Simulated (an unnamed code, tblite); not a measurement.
## A script for MoS₂ (GFN1-xTB)

These are simulated results from tblite 0.8.0, not measurements. The cell was built from a prototype and was relaxed with r2SCAN+rVV10 in plane waves (unnamed code). It may be hypothetical. It is a pair of stacked sheets, repeated along a and b, with vacuum along c. All runs are without spin polarisation.

The sheet's in-plane cell has a = 3.172 Å, b = 3.172 Å (γ = 120.0°), and its outermost atoms lie 9.91 Å apart along the normal. Around Mo lie 6 S at 2.40 Å; around S lie 3 Mo at 2.40 Å.

tblite solves periodic systems at the zone centre alone, so the script builds a cluster of 3×3×1 conventional cells (54 atoms), which folds in a coarse mesh of k points.

The script, run.py:

```python
import json
from ase import Atoms
from ase.build import make_supercell
from ase.units import Bohr, GPa, Hartree
from tblite.interface import Calculator

atoms = Atoms(['Mo', 'S', 'S', 'Mo', 'S', 'S'],
              cell=[[3.17156419, 0.0, 0.0], [-1.5857821, 2.74665516, 0.0], [0.0, 0.0, 43.38003584]],
              scaled_positions=[[0.333333333, 0.666666667, 0.244341385], [0.666666667, 0.333333333, 0.28020932], [0.666666667, 0.333333333, 0.208473653], [0.0, 0.0, 0.401116818], [0.666666667, 0.333333333, 0.43698455], [0.666666667, 0.333333333, 0.365248884]],
              pbc=True)
cluster = make_supercell(atoms, [[3, 0, 0], [0, 3, 0], [0, 0, 1]])
calc = Calculator('GFN1-xTB', cluster.numbers, cluster.positions / Bohr, lattice=cluster.cell[:] / Bohr, periodic=cluster.pbc)
calc.set('temperature', 0.02 / Hartree)
calc.set('max-iter', 150)
res = calc.singlepoint()
levels = res.get('orbital-energies') * Hartree
nv = round(res.get('orbital-occupations').sum() / 2)
cells = len(cluster) // len(atoms)
out = {'energy_per_cell': res.get('energy') * Hartree / cells, 'homo': levels[nv - 1], 'lumo': levels[nv],
       'stress': (-res.get('virial') * Hartree / cluster.get_volume() / GPa).tolist(), 'charges': res.get('charges')[:len(atoms)].tolist(), 'electrons': 2 * nv / cells}
json.dump(out, open('results.json', 'w'))
for key, value in out.items():
    print(key, value)
```

Command: `python run.py`.

The log:

```
------------------------------------------------------------
  cycle        total energy    energy error   density error
------------------------------------------------------------
      1     -167.9856825924  -1.6808507E+02   8.5876592E-01
      2     -168.8166689368  -8.3098634E-01   8.2027514E-01
      3     -172.8917154027  -4.0750465E+00   2.9942568E-01
      4     -150.1716611276   2.2720054E+01   5.3452443E-01
      5     -173.0704441194  -2.2898783E+01   1.4141966E-02
      6     -173.0804712675  -1.0027148E-02   1.3595751E-02
      7     -173.0810875148  -6.1624731E-04   5.8764664E-03
      8     -173.0813854634  -2.9794857E-04   1.6543214E-04
      9     -173.0813855862  -1.2284247E-07   2.3975144E-04
     10     -173.0813859170  -3.3081488E-07   1.2766982E-04
     11     -173.0813860583  -1.4130450E-07   6.6693375E-05
     12     -173.0813860861  -2.7791458E-08   2.1489696E-05
     13     -173.0813860893  -3.2077310E-09   1.8641761E-06
------------------------------------------------------------

energy_per_cell -523.3093789454274
homo -11.060063708125986
lumo -9.399860861360509
stress [[2.214802075914406, -3.9715940237890206e-05, -6.229542943226449e-07], [-3.971594023786979e-05, 2.2147566461737482, -1.9949607900497397e-06], [-6.22954294346458e-07, -1.9949607902264977e-06, 1.3428597784149392]]
charges [0.32395205728792753, -0.1666435587639355, -0.15730585565981484, 0.3239436828946465, -0.1573053454375969, -0.16664330900295113]
electrons 36.0
```

The cycle table is in hartree for the whole cluster, and the lines after it are in eV (the energy for one cell). The printed stress is in GPa and positive in compression, and the pressure is its mean diagonal, here averaged over the vacuum too.

GFN1-xTB gives a gap of 1.66 eV. On the same cell, plane-wave PBE (unnamed code, 12×12×1 k points and the special points) gives a gap of 1.43 eV and r2SCAN a gap of 1.52 eV; on shared hosts these took about 24 and 53 core-seconds on the 6-atom cell. Semilocal gaps usually lie below measured ones. xTB was fitted to molecules, so gaps, charges and pressures of solids can be far off, and the gap also depends on the size of the cluster.

xTB was fitted mostly to molecules, and a small cluster samples few k points, so gaps, pressures and kinks along a curve can be far from a solid's.

The runs are scalar-relativistic, without spin-orbit coupling.
